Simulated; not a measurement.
# S-33 NMR of the central transition in Hg3S2F2

Cell: an entry of the Crystallography Open Database (COD) whose atoms were relaxed with PBE, the cell held.

Space group I2_13 (No. 199); a = 8.1400 Å.

| site | Wyckoff | site symmetry | x | y | z |
| --- | --- | --- | --- | --- | --- |
| Hg | 12b | 2.. | 0.3287 | 0.0000 | 0.2500 |
| S | 8a | .3. | 0.2911 | 0.2911 | 0.2911 |
| F | 8a | .3. | 0.0348 | 0.0348 | 0.0348 |

One atom of each set is listed; the run and its k-mesh use a cell of 14 atoms with edges of 7.05, 7.05, 7.05 Å.

Method: Kohn–Sham DFT, r2SCAN, plane waves and PAW, scalar-relativistic, 500 eV cutoff, Γ-centred 4×4×4 k-points, Fermi–Dirac smearing 0.02 eV.

S-33 has I = 3/2 and Q = -69.40 mb (Pyykkö 2018); at 11.7 T its Larmor frequency is ν₀ = 38.3 MHz. Only the quadrupole interaction is simulated: positions count from each site's isotropic chemical shift, and J coupling is left out, as are shift anisotropy and dipolar coupling, which fast spinning averages.

Question: Simulate the second-order pattern (fast magic-angle spinning, Gaussian broadening 1 kHz) of site S (3 Hg at 2.41 Å).

Answer: The calculation gives C_Q = 4.46 MHz and η = 0.00, so ν_Q = 2.23 MHz and the centre of gravity lies at -339 ppm (-13.0 kHz).

```tsv
offset (kHz)	height
-33.84	0
-33.04	0
-32.25	3
-31.45	4
-30.66	5
-29.86	5
-29.07	5
-28.27	5
-27.48	5
-26.68	5
-25.89	5
-25.09	5
-24.30	5
-23.50	6
-22.71	6
-21.92	6
-21.12	14
-20.33	65
-19.53	72
-18.74	50
-17.94	42
-17.15	38
-16.35	36
-15.56	34
-14.76	34
-13.97	33
-13.17	33
-12.38	33
-11.58	34
-10.79	35
-9.99	36
-9.20	38
-8.40	41
-7.61	45
-6.81	52
-6.02	66
-5.22	100
-4.43	67
-3.64	5
-2.84	0
```

An axis of threefold or higher order runs through S, so V_zz lies along it and η is zero.

Without spin–orbit coupling the gradients at and beside Hg can be off by some per cent, at some sites by more.

The run behind this (14 atoms in its input) took 60 s (wall time) on one thread of Arm Neoverse V1. Command: `dft run input.yaml --threads 1 --pin off --max-ram 2560MiB --backend cpu --events-out ev --progress --plain --runs-dir out`. The host was shared, and the program was a development build.
